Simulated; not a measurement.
A crystal relaxed with r2SCAN has space group P-3m1 (No. 164) and a = 3.269 Å, c = 7.877 Å.

```json
{"atom": "La", "site": "1a", "x": "0.0000", "y": "0.0000", "z": "0.0000"}
{"atom": "Xx", "site": "2d", "x": "0.6667", "y": "0.3333", "z": "0.6512"}
{"atom": "N", "site": "2d", "x": "0.3333", "y": "0.6667", "z": "0.7950"}
{"atom": "N", "site": "1b", "x": "0.0000", "y": "0.0000", "z": "0.5000"}
```

The r2SCAN gap is indirect, 0.28 eV (K to M), below the direct gap of 0.38 eV at M. The HSE06 gap is indirect, 0.77 eV (K to M), below the direct gap of 0.88 eV at M. Meshes: r2SCAN 12×12×4, HSE06 6×6×2.

Task: Which element is Xx?
A. Ga
B. B
C. Tl
D. Al

Result: A. Xx is Ga: an ordered 6-atom cell of LaGa₂N₃ on the rocksalt lattice (P-3m1). Around La lie 6 N at 2.48 Å; around Ga lie 6 N at 2.20–2.23 Å; around N lie 3 Ga at 2.20 Å and 3 La at 2.48 Å; around N lie 6 Ga at 2.23 Å.

All values are calculated for a non-magnetic cell, which may be hypothetical.

The runs are scalar-relativistic, without spin-orbit coupling.

The meshes of the hybrids are coarse, so their gaps aren't converged to the digits shown.

Run times: 5 timed runs behind this (inputs of 6 atoms) needed 8.2 to 98 s of wall time each (median 49 s), on 4 threads of Arm Neoverse N1. For example: r2SCAN single point, 13 s; r2SCAN relaxation, 59 s; HSE06 single point, 98 s. The times give a sense of scale, and aren't a controlled comparison. The hosts were shared with other jobs. The program was a development build.
